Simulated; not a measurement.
# Calculated ⁹³Nb NMR of the central transition for LiNbO₃ at a changed volume

Cell: a COD entry, relaxed with PBE at fixed cell and then changed (volume scaled by 0.94, ions relaxed).

Space group R-3:H (No. 148); a = 5.1056, c = 14.0629 Å, γ = 120.00°.

| site | Wyckoff | site symmetry | x | y | z |
| --- | --- | --- | --- | --- | --- |
| Li | 6c | 3. | 0.0000 | 0.0000 | 0.6447 |
| Nb | 6c | 3. | 0.0000 | 0.0000 | 0.8574 |
| O | 18f | 1 | 0.3527 | 0.9805 | 0.4208 |

One atom of each set is listed; the run and its k-mesh use a cell of 10 atoms with edges of 5.54, 5.54, 5.54 Å.

All values are calculated (DFT, PBE, plane waves and PAW, scalar-relativistic, 420 eV cutoff, Γ-centred 7×7×7 k-points, Fermi–Dirac smearing 0.02 eV), not measured.

⁹³Nb has I = 9/2 and Q = -320.0 mb (Pyykkö 2018); at 16.4 T its Larmor frequency is ν₀ = 171.4 MHz (from the bare nuclear moment; shielding lowers the observed one by a per cent or two). Only the quadrupole interaction is simulated: positions count from each site's isotropic chemical shift, and shift anisotropy, dipolar and J coupling are left out.

**Question.** Simulate the second-order pattern (static powder, Gaussian broadening 4 kHz) of site Nb (6 O at 1.88–2.13 Å).

**Answer.** The calculation gives C_Q = -61.5 MHz and η = 0.00, so ν_Q = 2.56 MHz and the centre of gravity lies at -179 ppm (-30.6 kHz).

offset (kHz), height and a bar:
```
   -112.0          0 
   -106.2         12 ###
   -100.4        100 ##############################
    -94.6         60 ##################
    -88.8         44 #############
    -83.1         37 ###########
    -77.3         33 ##########
    -71.5         30 #########
    -65.7         28 ########
    -59.9         27 ########
    -54.1         25 ########
    -48.4         24 #######
    -42.6         24 #######
    -36.8         23 #######
    -31.0         23 #######
    -25.2         23 #######
    -19.4         22 #######
    -13.7         22 #######
     -7.9         22 #######
     -2.1         22 #######
      3.7         17 #####
      9.5         18 #####
     15.3         19 ######
     21.0         20 ######
     26.8         21 ######
     32.6         23 #######
     38.4         26 ########
     44.2         31 #########
     50.0         42 #############
     55.7         71 #####################
     61.5          8 ##
     67.3          0
```

An axis of threefold or higher order runs through Nb, so V_zz lies along it and η is zero.

Without spin–orbit coupling (the program notes it for Nb) the gradients can shift by some per cent, and by up to a factor of two, as the program warns. At this changed cell the PBE pressure is 9 GPa.

The relaxation (4 steps) took 10 s of wall time (35 s of CPU time) and 0.64 GiB at its peak, on 4 threads of Intel Xeon Platinum 8488C (Sapphire Rapids) (x86_64; 16 cores open to the job, memory cap 8.0 GiB, no GPU), a shared host with a load of 0.3 a core.
